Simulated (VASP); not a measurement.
The system is TmS.

```
Tm S
1.0
     0.00000    2.89907    2.89907
     2.89907    0.00000    2.89907
     2.89907    2.89907    0.00000
Tm S
1 1
Direct
  0.50000 0.50000 0.50000
  0.00000 0.00000 0.00000
```

The cell comes from a database or a generator and needn't be the stable form of this composition.

- Program: VASP 6.6.1
- Task: relaxation of cell and atoms
- Functional: PBE
- Potentials or basis: VASP PAW PBE potentials, release 64 (Tm, S)
- Cutoff: 600 eV
- k mesh: 6 × 6 × 6
- Occupations: fermi-dirac, width 0.05 eV
- Spin: collinear spin, ferromagnetic start
- Starting moments: [2.0, 0.0] μB

At the start: pressure -6.0 GPa; volume 24.37 Å³/atom.

**Question.** Where does the relaxation end?

**Answer.** Over 18 steps the energy falls by 55.4 meV/atom and the volume is 21.67 Å³/atom (-11.0 %); space group Fm-3m (No. 225, to 0.05 Å); moment 1.13 μB per cell.

Step by step:
```tsv
step	energy change (eV)	largest force (eV/Å)	pressure (GPa)	volume (Å³)
1	0.0000	0.0000	-6.02	48.73
2	-0.1082	0.0000	1.15	42.56
3	-0.1107	0.0000	0.13	43.31
4	-0.1107	0.0000	-0.15	43.41
5	-0.1107	0.0000	-0.20	43.41
6	-0.1107	0.0000	-0.25	43.40
7	-0.1107	0.0000	-0.22	43.40
8	-0.1107	0.0000	-0.27	43.40
9	-0.1107	0.0000	-0.15	43.40
10	-0.1107	0.0000	-0.16	43.40
11	-0.1107	0.0000	-0.16	43.40
12	-0.1107	0.0000	-0.15	43.40
13	-0.1107	0.0000	-0.24	43.39
14	-0.1107	0.0000	-0.11	43.38
15	-0.1107	0.0000	-0.15	43.36
16	-0.1107	0.0000	0.21	43.32
17	-0.1107	0.0000	0.11	43.34
18	-0.1107	0.0000	0.00	43.35
```

Final structure:
```
Tm S
1.0
     0.00000    2.78817    2.78817
     2.78817    0.00000    2.78817
     2.78817    2.78817    0.00000
Tm S
1 1
Direct
  0.50000 0.50000 0.50000
  0.00000 0.00000 0.00000
```

Caveat: the magnetic or orbital state may not be the lowest; without U or exact exchange the f levels are misplaced, which can close gaps and shift moments and volumes.

The PBE cell relaxation behind this (2 atoms in its input) needed 16 min of wall time on one MPI rank of Intel Xeon Platinum 8375C (Ice Lake). Launch command: `mpirun -np 1 vasp_std > vasp.out`. The host was shared with other jobs, which can slow a run.
